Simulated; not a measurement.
**TlF: a single-point run**

Aim: a sound single-point run of TlF. The structure is shown as the input types it. The cell is built on a prototype (rocksalt) and needn't be the phase found in nature.

Program: an electronic-structure code. Level of theory: density functional or hybrid calculation with the settings of its input, plane waves (as first typed). These are calculated values, not measurements.

2 further runs of the same task are left out: 1 for a known fault of the program, 1 that didn't finish.

## (1) The system as given

The structure is cubic, space group Fm-3m (No. 225). Conventional cell: a = 5.566 Å, b = 5.566 Å, c = 5.566 Å, α = 90.00°, β = 90.00°, γ = 90.00°. Around Tl (site symmetry m-3m) lie 6 F at 2.78 Å. Around F (site symmetry m-3m) lie 6 Tl at 2.78 Å.

As a file:

```xyz
2
Lattice="0.0000 2.7830 2.7830 2.7830 0.0000 2.7830 2.7830 2.7830 0.0000" Properties=species:S:1:pos:R:3 pbc="T T T"
Tl    0.0000    0.0000    0.0000
F     2.7830    2.7830    2.7830
```

## (2) The calculation

input.yaml reads:

```yaml
crystal:
  lattice:
    - [0.0, 2.7829731036, 2.7829731036]
    - [2.7829731036, 0.0, 2.7829731036]
    - [2.7829731036, 2.7829731036, 0.0]
  atoms:
    - { symbol: Tl, position: [0.0, 0.0, 0.0] }
    - { symbol: F, position: [0.5, 0.5, 0.5] }
kpoints:
  mp_grid: { grid: [6, 6, 6] }
hamiltonian:
  xc: pbe
scf:
  occupations: { method: fixed }
  n_extra_bands: 4
  max_iter: 71
output:
  forces: true
  stress: true
  eigenvalues: true
basis:
  ecutrho_ratio: 1
```

Run with:

```console
> dft run input.yaml --threads 4 --pin off --max-ram 3686MiB --backend cpu --events-out ev --progress --plain --runs-dir out
```

Q: Will this input give a usable result? If not, why, and what should change?

The run converged and reported no error, with warnings (cutoff below recommended). Its log warns: «basis.ecutrho_ratio = 1 (ecutrho = 420 eV) is below the records' recommended 1680 eV»

Look at the input: basis.ecutrho_ratio is 1. The grid or cutoff for the density and potential is too coarse for the wavefunction basis: a density holds Fourier components up to twice the waves' wavevector.

Run again and compare: delete basis.ecutrho_ratio (the default then holds).

Run times: of two timed runs behind this (inputs of 2 atoms), the shorter needed 0.82 s of wall time and the longer 0.85 s, on 4 threads (processor not recorded). For example: PBE single point, 0.85 s. The program was a development build.
